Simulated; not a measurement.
Ga4PN3 (ordering on wurtzite) by several functionals

All numbers come from an electronic-structure code. (Calculated; non-magnetic; the phase may be known or hypothetical.)

The cell is Ga4PN3 as one 8-atom ordering (Pm) on the wurtzite lattice; cell and atoms were relaxed with r2SCAN. The symmetry is Pm (No. 6, monoclinic); a = 5.480 Å, b = 3.340 Å, c = 5.830 Å, β = 90.4° in the conventional setting, 13.34 Å³ an atom. Around N lie 4 Ga at 1.99–2.05 Å; around N lie 4 Ga at 1.94–2.02 Å; around N lie 4 Ga at 1.92–2.01 Å; around P lie 4 Ga at 2.22–2.28 Å; around Ga lie 3 N at 1.99 Å and 1 P at 2.25 Å; around Ga lie 2 N at 1.92–1.94 Å and 2 P at 2.22 Å; around Ga lie 4 N at 2.01–2.03 Å; around Ga lie 3 N at 2.02–2.05 Å and 1 P at 2.28 Å.

```
N P Ga
1.0
     5.48018    0.00000    0.01715
     0.00000    3.34033    0.00000
     0.01820    0.00000    5.82953
N P Ga
3 1 4
Cartesian
  -0.0166 0.0000 1.8710
  0.0273 1.6702 4.9303
  2.7165 1.6702 0.9947
  2.7938 0.0000 3.8608
  1.9667 0.0000 1.7640
  1.9641 1.6702 5.0651
  4.7282 1.6702 0.9880
  5.0734 0.0000 3.9044
```

Band edges at fixed r2SCAN geometry:

| level | k mesh | gap (eV) | kind | edges | least direct gap (eV) | rough cost |
| --- | --- | --- | --- | --- | --- | --- |
| PBE | 6×8×4 | none (overlap 0.10) | – | – | – | 70 core-seconds |
| PBE+SOC | 6×8×4 | none (overlap 0.11) | – | – | – | 6 core-minutes |
| r2SCAN | 6×8×4 | 0.02 | indirect | Y₂–Γ (0.80) → Γ | 0.12 | 110 core-seconds |
| HSE06 | 4×4×4 | 0.45 | direct | Γ | 0.45 | 12 core-minutes |

All runs use a smearing of 0.02 eV.
Wave cutoffs: 420 eV, 500 eV (r2SCAN).
Points off the special ones are mesh points or PBE's searched band edges, reused at the other levels. Gaps under 0.1 eV (r2SCAN) can't be told from a closed one: the bands may be in normal order or already inverted, which a gap's size doesn't show.
Costs come from shared machines and give only the order; PBE's includes the band path. The runs had 4 threads of Arm Neoverse V1, on a shared host.

The HSE06 gap is direct at Γ: 0.45 eV. With PBE+SOC the bands overlap by 0.11 eV (counted from 1, band 72 peaks at Γ–A (0.20 of the way from Γ) and band 73 bottoms out at Γ–Z (0.10 of the way from Γ)): no gap.

The levels disagree on the kind of gap: direct with HSE06; indirect with r2SCAN; no gap with PBE, PBE+SOC.

Only the levels marked +SOC include spin-orbit coupling.

Overlapping bands make a metal at that level, for which these meshes are coarse; small forces, stresses and energy differences are uncertain. A small overlap in a semilocal functional can be an artefact that a hybrid or GW lifts.

The meshes of the hybrids are coarse, so their gaps aren't converged to the digits shown.
